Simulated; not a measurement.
# Relaxing an invented VS2 structure

Computed with DFT PBE+D3(BJ), scalar-relativistic, plane waves, PAW. Cutoff 420 eV, Gaussian smearing, Γ-centred meshes. Cell and atoms relax first on a coarse mesh and then on a finer one. In between, the cell is made exact in the group found at 0.06 Å. In metals the finer mesh still leaves noise of several meV/atom or more. The steps can't lower the symmetry of their start. Collinear spin, starting moments V 2.0 (×2) μB.

The cell of VS2 is invented: sheets of the VS2 type stacked in turn (P6_3mc, No. 186) (elements of the layers in order: VS2 (VS2 type), VS2 (VS2 type)). A sheet's type names the database crystal that the layer was cut from.

```yaml
crystal:
  lattice:
    - [3.34600, 0.00000, 0.00000]
    - [-1.67300, 2.89772, 0.00000]
    - [0.00000, 0.00000, 11.12494]
  atoms:
    - { symbol: V, position: [0.66667, 0.33333, 0.10707] }
    - { symbol: V, position: [0.33333, 0.66667, 0.60707] }
    - { symbol: S, position: [0.33333, 0.66667, 0.00000] }
    - { symbol: S, position: [0.00000, 0.00000, 0.23303] }
    - { symbol: S, position: [0.66667, 0.33333, 0.50000] }
    - { symbol: S, position: [0.00000, 0.00000, 0.73303] }
```

Energies over the elements count from the elements' standard structures at the same level, with no fitted energy shifts.

Task: Which structure results?

Result: The symmetry stays P6_3mc (No. 186). The volume per atom shrinks by 9.6 %, from 18.0 to 16.3 Å³. The shortest distance goes from 2.27 Å (V–S) to 2.33 Å (V–S). The ratio c/a of the conventional cell changes by a factor of 1.10. The energy falls by about 0.13 eV/atom (the start's value is from the coarse mesh). Conventional cell: a = 3.133 Å, c = 11.471 Å. V has 6 S at 2.33 Å; around S on its first site lie 3 V at 2.33 Å; around S on its second site lie 3 V at 2.33 Å.

```cif
data_structure
_symmetry_space_group_name_H-M 'P6_3mc'
_symmetry_Int_Tables_number 186
_cell_length_a 3.1331
_cell_length_b 3.1331
_cell_length_c 11.4710
_cell_angle_alpha 90.000
_cell_angle_beta 90.000
_cell_angle_gamma 120.000
_cell_volume 97.52
loop_
_atom_site_label
_atom_site_type_symbol
_atom_site_symmetry_multiplicity
_atom_site_Wyckoff_symbol
_atom_site_fract_x
_atom_site_fract_y
_atom_site_fract_z
_atom_site_occupancy
V1 V 2 b 0.66667 0.33333 0.11333 1
S1 S 2 b 0.33333 0.66667 0.98508 1
S2 S 2 a 0.00000 0.00000 0.24169 1
```

Task: How does it come out in energy, and is it a metal?

Result: The energy over the elements is −0.91 eV/atom. The gap on the 12×12×4 mesh of the 6-atom cell is 0 eV (a metal). The net moment per atom is 0.00 μB and the moment by site is all under 0.1 μB.

Whether it is stable depends on the other phases of the system, which aren't compared here.

The last run used collinear spin and Gaussian smearing of 0.10 eV. No Hubbard U is applied to the 3d shell of V. A later test with randomly moved atoms came back to the same energy, though modes that don't fit the test's cell weren't probed. In all, the 3 runs took 10 min on 1 thread of Intel(R) Xeon(R) Processor @ 2.50GHz (Skylake/Cascade Lake) (shared host). Site moments count only spheres around the atoms; the net moment includes the space between them.
